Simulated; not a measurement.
The calculation used DFT PBE, scalar-relativistic, plane waves, PAW. Each cell gets a short relaxation within its symmetry: 420 eV, a coarse mesh through Γ, smearing of 0.2 eV, at most 16 steps to 0.08 eV/Å and 0.8 GPa. No spin polarisation. Energies are free energies per atom, good to about 0.1 eV/atom between metallic cells, end volumes are rough, and groups of ends are read at 0.1 Å.

The elements of Lu₃HgH₄ can share one set of fixed sites in Pm-3m (No. 221) in more than one way. Two unrelaxed cells with guessed sizes:

First order: Lu on 3c; Hg on 1a; H on 3d and 1b.

Space group Pm-3m (No. 221). a = 5.182 Å, b = 5.182 Å, c = 5.182 Å, α = 90.00°, β = 90.00°, γ = 90.00°
```
atom  site  symmetry       x       y       z
  Lu    3c    4/mm.m  0.0000  0.5000  0.5000
  Hg    1a      m-3m  0.0000  0.0000  0.0000
   H    3d    4/mm.m  0.5000  0.0000  0.0000
   H    1b      m-3m  0.5000  0.5000  0.5000
```

Second order: Lu on 3d; Hg on 1a; H on 1b and 3c.

Space group Pm-3m (No. 221). a = 4.971 Å, b = 4.971 Å, c = 4.971 Å, α = 90.00°, β = 90.00°, γ = 90.00°
```
atom  site  symmetry       x       y       z
  Lu    3d    4/mm.m  0.5000  0.0000  0.0000
  Hg    1a      m-3m  0.0000  0.0000  0.0000
   H    1b      m-3m  0.5000  0.5000  0.5000
   H    3c    4/mm.m  0.0000  0.5000  0.5000
```

Problem. Which choice of sites is favoured after relaxing, and by what margin per atom?

Solution. The first ends lower, by about 0.51 eV/atom. Both keep their space group. The first ends at 13.3 Å³/atom with a = 4.741 Å. Lu has 6 H at 2.37 Å, 4 Hg at 3.35 Å and 8 Lu at 3.35 Å; around Hg lie 6 H at 2.37 Å and 12 Lu at 3.35 Å; H on a site of symmetry 4/mmm has 2 Hg at 2.37 Å and 4 Lu at 2.37 Å; H on a site of symmetry m-3m is surrounded by 6 Lu at 2.37 Å. The second ends at 19.8 Å³/atom with a = 5.407 Å. Lu has 2 Hg at 2.70 Å and 4 H at 2.70 Å; Hg is surrounded by 6 Lu at 2.70 Å; around H on a site of symmetry m-3m lie 6 H at 2.70 Å (long contacts); around H on a site of symmetry 4/mmm lie 2 H at 2.70 Å and 4 Lu at 2.70 Å. The lowest end of the whole screen lies 0.49 eV/atom under the better of the two.

Spin–orbit coupling, which can matter for Hg, is left out. With hydrogen, zero-point motion can shift such differences by 10 meV/atom or more. Both are trial structures, held by their symmetry.

Run times: of two of the runs behind this (PBE cell relaxation; inputs of 8 atoms), the shorter needed 9.1 s of wall time and the longer 10 s, on one thread of Intel Xeon 6975P-C (Granite Rapids). Launch command: `dft run input.yaml --threads 1 --pin off --max-ram 2560MiB --backend cpu --events-out ev --progress --plain --runs-dir out`. The hosts were shared, and the program was a development build.
